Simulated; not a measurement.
Input

```yaml
crystal:
  lattice:
    - [4.953900895, 0.0, 0.0]
    - [-2.4769504475, 4.2902040229, 0.0]
    - [0.0, 0.0, 2.8915565217]
  atoms:
    - { symbol: Li, position: [0.0, 0.0, 1.0] }
    - { symbol: Li, position: [0.3333333333, 0.6666666667, 0.5] }
    - { symbol: Li, position: [0.6666666667, 0.3333333333, 0.5] }
hamiltonian:
  xc: lda
  pseudopotentials:
    kind: paw
    paw:
      Li: "pseudopotentials/Li.paw"
basis:
  ecutwfc: 420
  fft_grid_basis: typed
kpoints:
  mp_grid: { grid: [9, 9, 13], shift: [0, 0, 0] }
magnetization:
  spin_polarized: false
scf:
  occupations: { method: fermi_dirac, width: 0.1 }
  lower_state_search: "off"
output:
  stress: true
```

Output

```
Warning: the record states the generating functional pbe (its physics header spells it `PBE`), which answers neither for hamiltonian.xc's functional nor for the lda family's — results may be inconsistent (PPs are generated against a specific XC)
Engine: dft, aarch64-unknown-linux-gnu
Pseudopotentials: kind: paw
Pseudopotential: Li, paw, valence charge 3, recommended cutoff 420 eV (normal) 
Functional definition: SPW92
  exchange = slater_x
  correlation = pw_c
Crystal: 3 atoms, lattice volume = 61.455 Å³
Basis set: ecut = 420 eV, 1227 PW (Γ)
Bands: 9, of which v1, the nominal top of the filled ones, is band 5 counted from 1 (4 counted from 0)
Symmetry: 24 space group operations
Space group: P6/mmm (ITA 191), of the structure as read, at distance tolerance 3.9e-5 Å
k-points: 84 of 1053
Non-local potential: Li, projectors of the file, l = 0: 3, l = 1: 2, l = 2: 1
PAW form: soft (Blöchl's): semilocal exchange-correlation on the pseudo side does not see the compensation charge
PAW one-centre angular grid: Li, 110 points (default); XC on 64 Gauss nodes
Initial density: superposition of atomic densities (neutral atoms: chi_scale 0, normalization atom), corrected by the library's trained network
Initial wavefunctions: pseudopotential atomic-orbital guess
Functional: x = slater, c = lda
SCF iter   1: F=—  HF=-604.909785 eV  |F-HF|=—  |Δ(HF+E_count)|=         —  Δρ=4.48e-3  dr2=4.22e-3  ethr=1.77e-3  ⟨swp⟩=3.8  Hψ=4257  notcnv=0
SCF iter   2: F=—  HF=-604.898454 eV  |F-HF|=—  |Δ(HF+E_count)|=   1.13e-2  Δρ=2.03e-3  dr2=1.14e-3  ethr=4.69e-5  ⟨swp⟩=2.1  Hψ=1809  notcnv=0
SCF iter   3: F=—  HF=-604.896352 eV  |F-HF|=—  |Δ(HF+E_count)|=   2.10e-3  Δρ=1.42e-4  dr2=8.68e-6  ethr=1.26e-5  ⟨swp⟩=2.0  Hψ=1137  notcnv=0
SCF iter   4: F=—  HF=-604.896358 eV  |F-HF|=—  |Δ(HF+E_count)|=   5.31e-6  Δρ=4.86e-5  dr2=9.62e-7  ethr=9.64e-8  ⟨swp⟩=1.8  Hψ=930  notcnv=0
iter 5 did not close the SCF: its close was put off for the readings that it lacked (scf_convergence_deferred on its scf_iter line)
SCF iter   5: F=-604.896359 eV  HF=-604.896359 eV  |F-HF|=3.35e-10  |Δ(HF+E_count)|=   8.70e-7  Δρ=1.26e-6  dr2=1.27e-9  ethr=1.07e-8  ⟨swp⟩=1.9  Hψ=882  notcnv=0
SCF iter   6: F=-604.896359 eV  HF=-604.896359 eV  |F-HF|=1.48e-12  |Δ(HF+E_count)|=  4.29e-10  Δρ=1.21e-7  dr2=9.94e-12  ethr=1.41e-11  ⟨swp⟩=1.1  Hψ=1906  notcnv=0
SCF 1 converged in 6 iterations: F = -604.896359 eV  dr2 = 9.94e-12
SCF converged after 6 iterations
Free energy (F): -604.896359 eV
Harris-Foulkes:  -604.896359 eV  (|F-HF|=1.48e-12)
Internal energy: -604.848132 eV  (E = F + TS)
E sigma→0 (E₀):  -604.872245 eV
Entropy (-TS):   -0.048226 eV (-16.075 meV/atom)
Fermi energy:    0.874924 eV
--- Per-component energies (eV) ---
  E_band       = -269.982762
  E_kinetic    = 63.389744
  E_local      = -396.733587  (includes V_loc(G=0)·N_el)
  E_nonlocal   = -99.285908
  E_hartree    = 117.482242
  E_xc         = -29.434508
  E_vxc        = -38.355347  (∫ρ·V_xc dr)
  E_paw        = -55.389195  (= ΣΔE_a)
  E_vpaw       = -33.962170  (= ΣTr[D̂ρ^β])
  E_aug_tail   = 0.000062  (compensation charges beyond the density's cutoff)
  E_ewald      = -204.876982
  E_smearing   = -0.048226  (= −TS)
  E_closure    = 0.000000  (closes the sum)
  Σ components = -604.896359   (vs F -604.896359, Δ=0.00e0)
--- Stress (GPa, compression-positive) ---
       -1.084335       0.000000       0.000000
        0.000000      -1.084335      -0.000000
        0.000000      -0.000000      -0.734279
  P = ⅓ Tr σ = -0.9676 GPa (-9.676 kbar)
```

Command:

```sh
dft run input.yaml --threads 2 --pin off --max-ram 5120MiB --backend cpu --events-out ev --progress --plain --runs-dir out
```

On 2 threads of Arm Neoverse V2 (shared host) this took about 1.1 s of wall time and 2 s of CPU time.
